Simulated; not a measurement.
The calculation used DFT PBE, scalar-relativistic, plane waves, PAW. All cells share a 420 eV cutoff and Γ-centred k meshes spaced at most about 0.3 Å⁻¹ (2π included). No spin polarisation.

Temperature and zero-point effects are left out.

Two forms of CsZnSbO3 were relaxed alike.

A.

```
CELL_PARAMETERS angstrom
5.23300 0.00000 0.00000
-1.65229 4.96833 0.00000
-1.10746 -2.93567 6.47622
ATOMIC_POSITIONS crystal
Cs 0.58578 0.85169 0.26501
Zn 0.40126 0.39563 0.62806
Sb 0.05135 0.85809 0.74178
O 0.72418 0.50447 0.53400
O 0.19926 0.98000 0.53403
O 0.30485 0.67680 0.81379
```

B.

```
CELL_PARAMETERS angstrom
3.13981 1.81277 4.01664
-3.13981 1.81277 4.01664
0.00000 -3.62554 4.01664
ATOMIC_POSITIONS crystal
Cs 0.31408 0.31408 0.31408
Zn 0.88586 0.88586 0.88586
Sb 0.63617 0.63617 0.63617
O 0.71294 0.71294 0.24178
O 0.71294 0.24178 0.71294
O 0.24178 0.71294 0.71294
```

Question: Which form is favoured at zero pressure, and by what margin per atom?

Answer: A is lower, by 62 meV/atom. A has space group P1 (No. 1), 28.1 Å³/atom and a gap of 3.21 eV on its mesh; B has space group R3m (No. 160), 22.9 Å³/atom and a gap of 1.93 eV. Counting O atoms around Cs, Sb and Zn (those within 1.25 times the shortest such distance or 1.15 times the sum of covalent radii), A has Cs 5, Zn 3, Sb 3 and B has Cs 9, Zn 3, Sb 3. The lower one is the more open, so pressure narrows the difference. In A, Cs has 5 O at 3.03–3.22 Å, 1 Zn at 3.65 Å and 1 Sb at 3.87 Å; around Zn lie 3 O at 1.88–1.91 Å, 3 Sb at 3.27–3.44 Å and 1 Cs at 3.65 Å; Sb is surrounded by 3 O at 1.96–1.98 Å, 3 Zn at 3.27–3.44 Å, 1 Cs at 3.87 Å and 2 O at 3.88–3.89 Å; around O on its first site lie 1 Zn at 1.91 Å, 1 Sb at 1.98 Å, 4 O at 2.91–3.33 Å and 2 Cs at 3.08–3.22 Å; 2 more sites not described. In B, Cs is surrounded by 9 O at 3.33–3.38 Å, 3 Sb at 3.63 Å, 3 Zn at 3.80 Å and 1 Sb at 3.88 Å; Zn has 3 O at 1.92 Å, 1 Sb at 3.01 Å, 3 Sb at 3.76 Å and 3 Cs at 3.80 Å; Sb is surrounded by 3 O at 1.96 Å, 1 Zn at 3.01 Å, 3 O at 3.60 Å, 3 Cs at 3.63 Å, 3 Zn at 3.76 Å and 1 Cs at 3.88 Å; around O lie 1 Zn at 1.92 Å, 1 Sb at 1.96 Å, 2 O at 2.96 Å, 2 O at 3.32 Å and 3 Cs at 3.33–3.38 Å. Both come from invented guesses.

Spin–orbit coupling, which can matter for Sb, is left out. Kohn–Sham gaps at this level usually fall short of measured ones. The missing spin–orbit coupling can work the other way here. Cells relaxed within their symmetry can be saddle points.
